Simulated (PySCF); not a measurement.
Molecule: CNH5, in a box.

```
CELL_PARAMETERS angstrom
12.00000 0.00000 0.00000
0.00000 11.00000 0.00000
0.00000 0.00000 12.00000
ATOMIC_POSITIONS crystal
C 0.44706 0.48455 0.48661
N 0.55755 0.53350 0.52201
H 0.40009 0.42590 0.54974
H 0.46408 0.43707 0.40584
H 0.39572 0.55997 0.47454
H 0.60574 0.46261 0.53931
H 0.54562 0.58359 0.59544
```

The cell isn't the ideal one: atoms moved at random, drawn with an rms of 0.05 Å.

Base run:

```yaml
Program: PySCF 2.14.0
Functional: LC-wPBE
Potentials_or_basis: cc-pvdz (all-electron)
k_mesh: 1 × 1 × 1
Occupations: fixed
Spin: no spin polarisation
```

Its results: gap between the frontier levels 13.84 eV.

Q: After a change of settings the same cell gave: gap between the frontier levels 6.05 eV. Which change was it?
A. functional from LC-wPBE to TASK
B. functional from LC-wPBE to revPBE
C. functional from LC-wPBE to TPSSh; dispersion from none to D4

A: B.

LC-wPBE gives the wider gap, since exact exchange removes part of the self-interaction.

Caveats: this is a molecule in a periodic box at the Γ point, so its band gap is the HOMO-LUMO gap; the basis of atomic orbitals isn't converged, which shifts pressures, moduli and gaps.

Runs at the PBE level aren't shown here.

Run times: 4 timed runs behind this (inputs of 7 atoms) took 7.3 to 57 s of wall time each, on 2 threads of Intel Xeon at 2.7 GHz. The hosts were shared, so the times are rough.
